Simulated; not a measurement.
The calculation used DFT PBE, scalar-relativistic, plane waves, PAW. All cells share a 420 eV cutoff and Γ-centred k meshes spaced at most about 0.3 Å⁻¹ (about 0.25 or finer for metals, 2π included). No spin polarisation.

All energies are static (0 K, no zero-point motion).

Two relaxed structures of La2Ge2W:

A.

Space group I4/mmm (No. 139). a = 3.649 Å, b = 3.649 Å, c = 18.863 Å, α = 90.00°, β = 90.00°, γ = 90.00°
```csv
atom,site,symmetry,x,y,z
La,4e,4mm,0.0000,0.0000,0.4025
Ge,4d,-4m2,0.0000,0.5000,0.2500
W,2a,4/mmm,0.0000,0.0000,0.0000
```

B.

Space group P6/mmm (No. 191). a = 4.655 Å, b = 4.655 Å, c = 8.722 Å, α = 90.00°, β = 90.00°, γ = 120.00°
| atom | site | symmetry | x | y | z |
| --- | --- | --- | --- | --- | --- |
| La | 2e | 6mm | 0.0000 | 0.0000 | 0.2034 |
| Ge | 2d | -6m2 | 0.3333 | 0.6667 | 0.5000 |
| W | 1b | 6/mmm | 0.0000 | 0.0000 | 0.5000 |

Question: Which is lower in energy, and by how much?

Answer: A is lower, by 38 meV/atom. A has space group I4/mmm (No. 139), 25.1 Å³/atom and no gap on its mesh; B has space group P6/mmm (No. 191), 32.7 Å³/atom and no gap. Counting Ge atoms around La and W (those within 1.25 times the shortest such distance or 1.15 times the sum of covalent radii, 1.27 where that leaves under three; a plus sign parts nearer from farther groups; the shortest distance is added where it exceeds 1.18 times the sum of covalent radii), A has La 4, W 8+16 from 5.1 Å and B has La 6, W 6. A holds Ge–Ge nets (shortest 2.58 Å); in B the shortest Ge–Ge distance is 2.69 Å, near bonding range too. The denser one is the lower, and pressure would at first widen the difference. Even the lower one lies +0.31 eV/atom against the reference forms of the elements (uncorrected), so neither is stable at this level. Both come from invented guesses. The lowest form computed isn't among them: it has space group P-3m1 (No. 164), 28.6 Å³/atom and lies 0.44 eV/atom below the best shown.

These runs have no spin–orbit coupling, which can matter for W. Cells relaxed within their symmetry can be saddle points. Some types were kept out of the candidates beforehand, so the set may lack a known form.
